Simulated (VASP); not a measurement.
# Si: convergence, self-consistent run

Si, Fd-3m (no. 227), 2 atoms in the cell. R2SCAN; PAW potentials Si (PBE set). VASP 6.6.1.

Wanted: levels at the zone centre within 0.01 eV.

What the run is for: levels.

Caution: the series after EDIFF ran at its loose choice, so their scatter is partly unfinished convergence.

Levels at the zone centre: counted from the valence top at that point.

POSCAR:
```
Si
1.0
    0.0000000000      2.7218511865      2.7218511865
    2.7218511865      0.0000000000      2.7218511865
    2.7218511865      2.7218511865      0.0000000000
Si
2
Direct
    0.5000000000      0.5000000000      0.5000000000
    0.7500000000      0.7500000000      0.7500000000
```

The series start from Plane-wave cutoff (eV): 320; k-point mesh: 7 × 7 × 7; Precision mode (PREC): Accurate; Electronic threshold (eV): 1e-6; Bands in all (NBANDS): 14; Aspherical gradient terms in the spheres (LASPH): yes; Electronic algorithm: ALGO=Normal; Support grid and gradient cutoff: ADDGRID=False GGA_COMPAT=False; Density mixing: defaults. Each series keeps the choices made before it, and each single choice may use up half of a tolerance.

## Plane-wave cutoff (eV)

| Plane-wave cutoff (eV) | Levels at the zone centre, largest deviation (eV) | SCF iterations | Time (s) |
|---|---|---|---|
| 200 | 0.004 | 19 | 26 |
| 240 | 0.000 | 17 | 19 |
| 280 | 0.003 | 17 | 24 |
| 320 | 0.002 | 16 | 26 |
| 370 | 0.001 | 15 | 18 |
| 430 | 0.000 | 15 | 37 |
| 510 | 0.001 | 16 | 47 |
| 640 (reference) | 0.000 | 15 | 40 |

Chosen: 200, the loosest value from which every tighter one stays within half of the tolerance.

The chosen value ran slower here than the next tighter one.

## k-point mesh

| k-point mesh | Levels at the zone centre, largest deviation (eV) | SCF iterations | Time (s) |
|---|---|---|---|
| 2 × 2 × 2 | 0.053 | 19 | 11 |
| 3 × 3 × 3 | 0.023 | 19 | 11 |
| 4 × 4 × 4 | 0.009 | 18 | 14 |
| 5 × 5 × 5 | 0.004 | 16 | 14 |
| 6 × 6 × 6 | 0.002 | 20 | 20 |
| 7 × 7 × 7 | 0.001 | 19 | 26 |
| 9 × 9 × 9 | 0.000 | 19 | 31 |
| 11 × 11 × 11 | 0.000 | 19 | 45 |
| 14 × 14 × 14 (reference) | 0.000 | 19 | 82 |

Chosen: 5 × 5 × 5.

## Precision mode (PREC)

| Precision mode (PREC) | Levels at the zone centre, largest deviation (eV) | SCF iterations | Time (s) |
|---|---|---|---|
| SingleN | 0.008 | 17 | 8.1 |
| Normal | 0.003 | 16 | 8.2 |
| Accurate (reference) | 0.000 | 16 | 14 |

Chosen: Normal.

## Electronic threshold (eV)

| Electronic threshold (eV) | Levels at the zone centre, largest deviation (eV) | SCF iterations | Time (s) |
|---|---|---|---|
| 0.001 | 0.002 | 11 | 5.0 |
| 0.0001 | 0.001 | 14 | 5.6 |
| 1e-5 | 0.000 | 16 | 7.9 |
| 1e-6 | 0.000 | 16 | 8.2 |
| 1e-7 (reference) | 0.000 | 23 | 12 |

Chosen: 0.001.

## Bands in all (NBANDS)

| Bands in all (NBANDS) | Levels at the zone centre, largest deviation (eV) | SCF iterations | Time (s) |
|---|---|---|---|
| 5 | 0.003 | 11 | 4.5 |
| 6 | 0.005 | 11 | 3.1 |
| 8 | 0.004 | 11 | 5.2 |
| 10 | 0.002 | 11 | 5.3 |
| 14 | 0.001 | 11 | 5.0 |
| 24 (reference) | 0.000 | 11 | 7.0 |

Chosen: 8.

All of these runs have EDIFF = 0.001, as chosen above, so part of the differences may be unfinished self-consistency or another electronic state.

## Aspherical gradient terms in the spheres (LASPH)

| Aspherical gradient terms in the spheres (LASPH) | Levels at the zone centre, largest deviation (eV) | SCF iterations | Time (s) |
|---|---|---|---|
| no | 0.000 | 11 | 2.3 |
| yes (reference) | 0.000 | 11 | 5.2 |

Chosen: no.

## Electronic algorithm

| Electronic algorithm | Levels at the zone centre, largest deviation (eV) | SCF iterations | Time (s) |
|---|---|---|---|
| ALGO=Normal | 0.000 | 11 | 2.3 |
| ALGO=Fast | 0.002 | 12 | 2.8 |
| ALGO=VeryFast | 0.007 | 18 | 3.1 |
| ALGO=All ISEARCH=1 | 0.005 | 10 | 2.6 |
| ALGO=All ISEARCH=0 | 0.005 | 10 | 1.9 |
| ALGO=Damped TIME=0.4 | 0.005 | 11 | 2.3 |
| ALGO=Damped TIME=0.1 | 0.005 | 13 | 2.6 |

Chosen: ALGO=Normal; no other choice that stays within half of the tolerance saves 30 % of the time.

All of these runs have EDIFF = 0.001, as chosen above, so part of the differences may be unfinished self-consistency or another electronic state.

## Support grid and gradient cutoff

| Support grid and gradient cutoff | Levels at the zone centre, largest deviation (eV) | SCF iterations | Time (s) |
|---|---|---|---|
| ADDGRID=False GGA_COMPAT=False | 0.000 | 11 | 2.3 |
| ADDGRID=True GGA_COMPAT=False | 0.000 | 11 | 2.5 |
| ADDGRID=False GGA_COMPAT=True | 0.000 | 11 | 2.2 |

Chosen: ADDGRID=False GGA_COMPAT=False.

## Density mixing

| Density mixing | Levels at the zone centre, largest deviation (eV) | SCF iterations | Time (s) |
|---|---|---|---|
| defaults | 0.000 | 11 | 2.3 |
| INIMIX=0 | 0.008 | 20 | 3.0 |
| BMIX=0.5 | 0.008 | 12 | 2.1 |
| MIXPRE=0 | 0.003 | 11 | 2.2 |
| BMIX=2.0 | 0.003 | 13 | 2.1 |
| AMIX=0.2 | 0.035 | 13 | 2.3 |
| BMIX=0.0001 | 0.008 | 20 | 3.5 |

Chosen: defaults.

All of these runs have EDIFF = 0.001, as chosen above, so part of the differences may be unfinished self-consistency or another electronic state.

## All choices together

| Input | Levels at the zone centre, largest deviation (eV) | Time (s) |
|---|---|---|
| the program's defaults (naive) | 0.007 | 2.4 |
| chosen settings | 0.008 | 2.3 |
| reference settings throughout | 0.000 | 338 |

The tolerance is met.

Values of the reference run: Levels at the zone centre: 0, 0, 2.755 eV from the valence top at Gamma.

## The input

INCAR:
```
METAGGA = R2SCAN
ISMEAR = 0
SIGMA = 0.03
LWAVE = F
LCHARG = F
ISIF = 2
PREC = Normal
LASPH = F
LREAL = F
ALGO = Normal
EDIFF = 0.001
NELM = 120
GGA_COMPAT = F
ENCUT = 200
EFERMI = MIDGAP
LMIXTAU = T
NBANDS = 8
ADDGRID = F
```

KPOINTS:
```
Automatic mesh
0
Gamma
  5 5 5
  0 0 0
```

Commands:
```
cat potpaw_PBE.64/Si/POTCAR > POTCAR
mpirun -np 1 vasp_std > vasp.out
```

The naive input happens to agree within the tolerance here, in 2.4 s.

The chosen input took VASP 6.6.1 2.3 s on 1 core (Intel Xeon Platinum 8488C (Sapphire Rapids)), a shared host.

## An input that fails: too few bands

VASP's message: The number of bands is not sufficient to hold all electrons. I am sorry, but this calculation does not make sense. If you want to calculate only selected states, you need to set either EFERMI or EREF. EREF specifies around which energy states are supposed to be calculated. I found NBANDS = 3, NELECT = ….

Changes against the starting input:
```
- NELM = 120
- NBANDS = 14
+ NELM = 65
+ NBANDS = 3
```
